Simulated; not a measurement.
Computed with an electronic-structure code, DFT PBE, scalar-relativistic, plane waves, PAW. All cells share a 420 eV cutoff and Γ-centred k meshes spaced about 0.3 Å⁻¹ or finer (0.25 for metals, 2π included). Collinear spin where magnetic atoms keep a moment.

Relaxed structures of Hf₃TiN₃, with energies over the first row. Coordination counts N atoms around Hf and Ti (those within 1.25 times the shortest such distance or 1.15 times the sum of covalent radii; a slash parts the counts of unlike sites).

```json
{"#": "1", "form": "P4/mmm", "sites": "Hf 1a, 2h; Ti 1b; N 1c, 2g", "V (Å³/atom)": "12.7", "coordination": "Hf 5/6, Ti 2", "ΔE (meV/atom)": "0", "moments": "no moments"}
{"#": "2", "form": "P4/mmm", "sites": "Hf 1c, 2e; Ti 1a; N 2f, 1d", "V (Å³/atom)": "12.9", "coordination": "Hf 4/6, Ti 4", "ΔE (meV/atom)": "80", "moments": "no moments"}
```

A further structure, relaxed alike (no moments):

```cif
data_structure
_symmetry_space_group_name_H-M 'Pm-3m'
_symmetry_Int_Tables_number 221
_cell_length_a 4.4732
_cell_length_b 4.4732
_cell_length_c 4.4732
_cell_angle_alpha 90.000
_cell_angle_beta 90.000
_cell_angle_gamma 90.000
_cell_volume 89.50
loop_
_atom_site_label
_atom_site_type_symbol
_atom_site_symmetry_multiplicity
_atom_site_Wyckoff_symbol
_atom_site_fract_x
_atom_site_fract_y
_atom_site_fract_z
_atom_site_occupancy
Hf1 Hf 3 c 0.00000 0.50000 0.50000 1
Ti1 Ti 1 a 0.00000 0.00000 0.00000 1
N1 N 3 d 0.50000 0.00000 0.00000 1
```

Task: Where does it fall in the ranking, and at what energy?

Result: It is the highest, 132 meV/atom above row 1, with space group Pm-3m (No. 221) and 12.8 Å³/atom. Counting N atoms around Hf and Ti, this cell has Hf 4, Ti 6 and row 1 has Hf 5/6, Ti 2. Around Hf lie 4 N at 2.24 Å, 4 Ti at 3.16 Å and 8 Hf at 3.16 Å; Ti is surrounded by 6 N at 2.24 Å and 12 Hf at 3.16 Å; around N lie 2 Ti at 2.24 Å and 4 Hf at 2.24 Å.

Spin–orbit coupling, which can matter for Hf, is left out. Trial moments fell under 0.15 μB along the way in P4/mmm and Pm-3m; another start might hold them. With atoms moved at random, row 1 came back. Row 2 and the further cell had no clear such test and can be saddle points.

Wall-clock times, where recorded: PBE cell relaxation (6 runs, 7 atoms), 54 s to 3.5 min each on one thread; PBE phonon run, 17 min on 3 threads. They ran on Arm Neoverse V2. Launch command of the longest: `dft run input.yaml --threads 3 --pin off --max-ram 7680MiB --backend cpu --events-out ev --progress --plain --runs-dir out`. Each time covers all that its run computed. The hosts were shared, and the program was a development build.
